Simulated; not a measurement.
The elements of this relaxed trial crystal are hidden behind letters.

```
lattice vectors (Å)
   3.0200    0.0000    0.0000
  -1.5100    2.6154    0.0000
   0.0000    0.0000   11.1382
fractional positions
X 0.6667 0.3333 0.8881
X 0.3333 0.6667 0.1119
Z 0.3333 0.6667 0.6868
Z 0.0000 0.0000 0.5000
Z 0.6667 0.3333 0.3132
Q 0.0000 0.0000 0.0000
```

Level of theory: DFT PBE, scalar-relativistic, plane waves, PAW. The final run on the 6-atom cell used 420 eV, a Γ-centred 12×12×4 mesh, 0.10 eV smearing and no spin polarisation.

| Item | Value |
| --- | --- |
| Space group | P-3m1 (No. 164) |
| Conventional cell | a = 3.020 Å, c = 11.138 Å |
| Volume per atom | 14.66 Å³ |
| Density | 4.92 g/cm³ |
| Formation energy | −0.79 eV/atom |
| Gap on the 12×12×4 mesh of the 6-atom cell | 0 eV (a metal) |

Energies are uncorrected and count from the elements' standard states at the same level.

Q: X is an s-block element of period 3, Z is a d-block element of period 4 and Q is a p-block element of period 2. Which elements are they?

A: X = Mg, Z = Zn, Q = O, so the formula is Mg2Zn3O. Density times volume gives a mean mass of 4.92 × 14.66/1.6605 = 43.4 u per atom, and this set has 43.5 u. Mg has 3 O at 2.14 Å, 3 Zn at 2.84 Å and 9 Mg at 3.02–3.04 Å; Zn on a site of symmetry 3m is surrounded by 3 Zn at 2.71 Å, 3 Mg at 2.84 Å and 6 Zn at 3.02 Å; around O lie 6 Mg at 2.14 Å; 1 more site not described. Other sets within the hints have nearly the same mass, so mass alone doesn't settle it; this one was computed.

Symmetry constrained the relaxation, so the result can be a saddle point.

Wall times with 6 atoms in the input, where recorded: PBE single point (2 runs), 5.9 to 6.1 s each; PBE cell relaxation (2 runs), 8.7 to 42 s each. They ran on one thread of Intel Xeon 6975P-C (Granite Rapids). Launch command: `dft run input.yaml --threads 1 --pin off --max-ram 2560MiB --backend cpu --events-out ev --progress --plain --runs-dir out`. Each time covers all that its run computed. The hosts were shared, and the program was a development build.
